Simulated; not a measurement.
All numbers below come from DFT PBE, scalar-relativistic, plane waves, PAW. All cells share a 420 eV cutoff and Γ-centred k meshes spaced at most about 0.3 Å⁻¹ (about 0.25 or finer for metals, 2π included). No spin polarisation.

These are static total energies at zero pressure.

Question: Order these relaxed structures of NaH2 by energy, lowest first, with the energy over the lowest of them.
1.

Space group P-6m2 (No. 187). a = 4.295 Å, b = 4.295 Å, c = 6.939 Å, α = 90.00°, β = 90.00°, γ = 120.00°
| atom | site | symmetry | x | y | z |
| --- | --- | --- | --- | --- | --- |
| Na | 2i | 3m. | 0.6667 | 0.3333 | 0.2804 |
| H | 2g | 3m. | 0.0000 | 0.0000 | 0.9467 |
| H | 1e | -6m2 | 0.6667 | 0.3333 | 0.0000 |
| H | 1b | -6m2 | 0.0000 | 0.0000 | 0.5000 |

2.

Space group Fd-3m:1 (No. 227). a = 6.234 Å, b = 6.234 Å, c = 6.234 Å, α = 90.00°, β = 90.00°, γ = 90.00°
```csv
atom,site,symmetry,x,y,z
Na,8a,-43m,0.5000,0.0000,0.5000
H,16d,.-3m,0.1250,0.6250,0.1250
```

3.

Space group P-6m2 (No. 187). a = 3.438 Å, b = 3.438 Å, c = 3.834 Å, α = 90.00°, β = 90.00°, γ = 120.00°
```json
{"atom": "Na", "site": "1a", "symmetry": "-6m2", "x": "0.0000", "y": "0.0000", "z": "0.0000"}
{"atom": "H", "site": "1d", "symmetry": "-6m2", "x": "0.3333", "y": "0.6667", "z": "0.5000"}
{"atom": "H", "site": "1b", "symmetry": "-6m2", "x": "0.0000", "y": "0.0000", "z": "0.5000"}
```

Answer: 1 (0 meV/atom), 3 (504 meV/atom), 2 (639 meV/atom). Forms: cell 1 P-6m2; cell 3 P-6m2; cell 2 cubic Laves (C15) type, Fd-3m. Counting H atoms around Na (those within 1.25 times the shortest such distance or 1.15 times the sum of covalent radii): cell 1 has Na 1; cell 3 has Na 2; cell 2 has Na 12. Cell 1 holds H–H pairs as short as in free H₂ molecules (shortest 0.74 Å) (bonds between like non-metal atoms; other contacts aren't counted). All come from invented guesses. Even the lowest of the cells shown lies +0.17 eV/atom against the elements.

No dispersion correction is applied, so the spacing and binding between layers, chains or molecules are poorly described (P-6m2 at 18.5 Å³/atom), and this can change margins and order among such cells. With hydrogen, zero-point motion can shift such differences by 10 meV/atom or more. Cells relaxed within their symmetry can be saddle points. Some types were kept out of the candidates beforehand, so the set may lack a known form.
